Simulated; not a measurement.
Two structures of NaSbSe2 were relaxed with r2SCAN in a PAW code, without spin polarisation or spin-orbit coupling; one or both may be hypothetical. The ordering on rocksalt (P4/mmm) cell is metallic, which makes its energy uncertain on these meshes, by up to tens of meV an atom.

- ordering on rocksalt (R-3m): the symmetry is R-3m (No. 166, trigonal); conventional cell a = 4.125 Å, c = 21.061 Å, 25.86 Å³ an atom. Around Na lie 6 Se at 3.02 Å; around Sb lie 6 Se at 2.90 Å; around Se lie 3 Sb at 2.90 Å and 3 Na at 3.02 Å.
- ordering on rocksalt (P4/mmm): it is tetragonal, P4/mmm (No. 123); conventional cell a = 4.150 Å, c = 5.658 Å, 24.37 Å³ an atom. Around Na lie 6 Se at 2.83–2.93 Å; around Se lie 2 Na at 2.83 Å and 4 Sb at 2.93 Å; around Sb lie 6 Se at 2.83–2.93 Å; around Se lie 2 Sb at 2.83 Å and 4 Na at 2.93 Å.

The second lies 104 meV an atom above the first.

Problem. Which of the two does pressure favour?

Solution. The denser one, ordering on rocksalt (P4/mmm): its volume is smaller by 25.86 − 24.37 = 1.49 Å³ an atom (5.8 %), so its enthalpy H = E + PV rises more slowly.

Problem. Estimate the pressure at which their enthalpies meet, taking both as rigid.

Solution. P ≈ ΔE/ΔV = 104 meV/1.49 Å³ = 69.8 meV/Å³, and 1 meV/Å³ is 0.16022 GPa: P ≈ 11.2 GPa. It is an estimate: the open phase usually compresses more, which shrinks ΔV and raises the pressure, and barriers, vibrations and other phases are left out.

Problem. What does the energy difference amount to in temperature?

Solution. ΔE/k_B = 104/0.08617 = 1207 K, or 4.0 times k_B T at 300 K (a scale, not a transition temperature); as a molar quantity, 10.0 kJ per mole of atoms.

Cost: 8 timed runs behind this (inputs of 4 atoms) needed 5.2 to 33 s of wall time each (median 14 s), on 2 threads of Arm Neoverse V2 (where recorded). Of these: r2SCAN single point (2 runs), 8.6 to 15 s each; r2SCAN relaxation (2 runs), 29 to 32 s each. The times give a sense of scale, and aren't a controlled comparison. Some hosts were shared, and the program was a development build.
